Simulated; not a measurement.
Structure: a 15-atom cell of La₄Y₂O₉ built on the B-type structure (relaxed group Cm), at its r2SCAN minimum. Space group Cm (No. 8), monoclinic; conventional cell a = 14.523 Å, b = 3.676 Å, c = 9.053 Å, β = 100.8°, 15.82 Å³ an atom. Around Y lie 6 O at 2.24–2.62 Å; around La lie 7 O at 2.35–2.73 Å; around Y lie 6 O at 2.19–2.54 Å; around La lie 7 O at 2.39–2.85 Å; around La lie 7 O at 2.36–2.81 Å; around La lie 7 O at 2.34–2.72 Å; around O lie 3 La at 2.47–2.53 Å and 2 Y at 2.62 Å; around O lie 4 La at 2.34–2.39 Å (further sites aren't listed).

```
Y La O
1.0
     7.26144   -1.83790   -0.04869
     7.26144    1.83790   -0.04869
    -1.64021    0.00000    8.90358
Y La O
2 4 9
Cartesian
  4.5771 0.0000 4.4035
  13.8283 0.0000 1.5238
  8.3921 0.0000 4.3105
  3.1533 0.0000 7.6190
  9.8778 0.0000 1.2122
  -0.7645 0.0000 7.1749
  11.4529 0.0000 6.1810
  1.0171 0.0000 8.6922
  1.5623 0.0000 5.7640
  6.4237 0.0000 5.6659
  6.2087 0.0000 2.8650
  7.3381 0.0000 0.0060
  12.0617 0.0000 0.2249
  10.9637 0.0000 3.3901
  1.3480 0.0000 2.5617
```

3 runs of the program on this cell differ in the functional (and in the settings that go with it). Levels are in eV from each run's valence top; v1 is the last filled band, c1 the first empty one.

Run A, mean stress 0.0 GPa (compression positive):

| point | v5 | v3 | v1 | c1 | c2 | c3 |
| --- | --- | --- | --- | --- | --- | --- |
| Γ | -0.54 | -0.27 | -0.11 | 4.21 | 4.58 | 4.63 |
| C | -0.48 | -0.37 | -0.03 | 4.79 | 4.88 | 5.18 |
| Y₂ | -0.61 | -0.55 | -0.20 | 3.95 | 4.78 | 4.97 |

Run B, mean stress -1.1 GPa (compression positive):

| point | v5 | v3 | v1 | c1 | c2 | c3 |
| --- | --- | --- | --- | --- | --- | --- |
| Γ | -0.54 | -0.26 | -0.09 | 6.04 | 6.46 | 6.54 |
| C | -0.50 | -0.38 | -0.03 | 6.68 | 6.84 | 7.21 |
| Y₂ | -0.63 | -0.57 | -0.20 | 5.75 | 6.63 | 7.07 |

Run C, mean stress -1.1 GPa (compression positive):

| point | v5 | v3 | v1 | c1 | c2 | c3 |
| --- | --- | --- | --- | --- | --- | --- |
| Γ | -0.54 | -0.26 | -0.09 | 5.29 | 5.71 | 5.79 |
| C | -0.50 | -0.38 | -0.03 | 5.93 | 6.08 | 6.45 |
| Y₂ | -0.63 | -0.56 | -0.20 | 5.00 | 5.88 | 6.32 |

Q: Match the runs to r2SCAN, HSE06, PBE0.

A: A is r2SCAN, B is PBE0, C is HSE06. In order of the gap: r2SCAN 3.95, HSE06 5.00, PBE0 5.75 eV. The stress vanishes for r2SCAN, which relaxed the cell.

No spin polarisation. The prototype was imposed, so other structures may be more stable.

Spin-orbit coupling is left out.

The stress of a hybrid is loosely converged in these runs.

The meshes of the hybrids are coarse, so their gaps aren't converged to the digits shown.

Wall-clock times with 15 atoms in the input: r2SCAN single point, 19 s; PBE band structure, 20 s; r2SCAN relaxation, 53 s; PBE relaxation, 60 s; PBE0 single point, 2 min; HSE06 single point, 2.2 min. They ran on one NVIDIA H100 GPU, with 2 threads of AMD EPYC 7R13 (Zen 3). Each time covers all that its run computed. The hosts were shared with other jobs. The program was a development build.
